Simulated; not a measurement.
Level of theory: DFT PBE, scalar-relativistic, plane waves, PAW. All cells share a 420 eV cutoff and Γ-centred k meshes spaced about 0.3 Å⁻¹ or finer (0.25 for metals, 2π included). These runs have no spin polarisation.

Temperature and zero-point effects are left out.

Two relaxed structures of Ti2As2Se:

A.

```yaml
crystal:
  lattice:
    - [1.78435, 1.03020, 8.93709]
    - [-1.78435, 1.03020, 8.93709]
    - [0.00000, -2.06039, 8.93709]
  atoms:
    - { symbol: Ti, position: [0.39665, 0.39665, 0.39665] }
    - { symbol: Ti, position: [0.60335, 0.60335, 0.60335] }
    - { symbol: As, position: [0.21493, 0.21493, 0.21493] }
    - { symbol: As, position: [0.78507, 0.78507, 0.78507] }
    - { symbol: Se, position: [0.00000, 0.00000, 0.00000] }
```

B.

```yaml
crystal:
  lattice:
    - [7.08156, 0.00000, 0.00000]
    - [0.00000, 7.08156, 0.00000]
    - [0.00000, 0.00000, 3.46063]
  atoms:
    - { symbol: Ti, position: [0.15663, 0.65663, 0.00000] }
    - { symbol: Ti, position: [0.65663, 0.84337, 0.00000] }
    - { symbol: Ti, position: [0.84337, 0.34337, 0.00000] }
    - { symbol: Ti, position: [0.34337, 0.15663, 0.00000] }
    - { symbol: As, position: [0.36420, 0.86420, 0.50000] }
    - { symbol: As, position: [0.86420, 0.63580, 0.50000] }
    - { symbol: As, position: [0.13580, 0.36420, 0.50000] }
    - { symbol: As, position: [0.63580, 0.13580, 0.50000] }
    - { symbol: Se, position: [0.50000, 0.50000, 0.00000] }
    - { symbol: Se, position: [0.00000, 0.00000, 0.00000] }
```

Question: Which would you expect to be lower, and how large is the difference?

Answer: B is lower, by 121 meV/atom. A has space group R-3m (No. 166), 19.7 Å³/atom and no gap on its mesh; B has space group P4/mbm (No. 127), 17.4 Å³/atom and no gap. Counting As or Se atoms around Ti (for each partner element, those within 1.25 times its shortest distance or 1.15 times the sum of covalent radii, where it is the nearest in units of that sum or under 1.3), A has Ti 6 and B has Ti 8. Both come from trial cells of a structure search.

Trial moments fell under 0.15 μB along the way in R-3m and P4/mbm; another start might hold them. With atoms moved at random, B came back. A had no clear such test and can be a saddle point.

Wall-clock times, where recorded: PBE cell relaxation (4 runs, 5 to 10 atoms), 67 s to 5.4 min each on one thread; PBE phonon run, 21 min on 3 threads. They ran on Arm Neoverse V1. Launch command of the longest: `dft run input.yaml --threads 3 --pin off --max-ram 7680MiB --backend cpu --events-out ev --progress --plain --runs-dir out`. Each time covers all that its run computed. The hosts were shared, and the program was a development build.
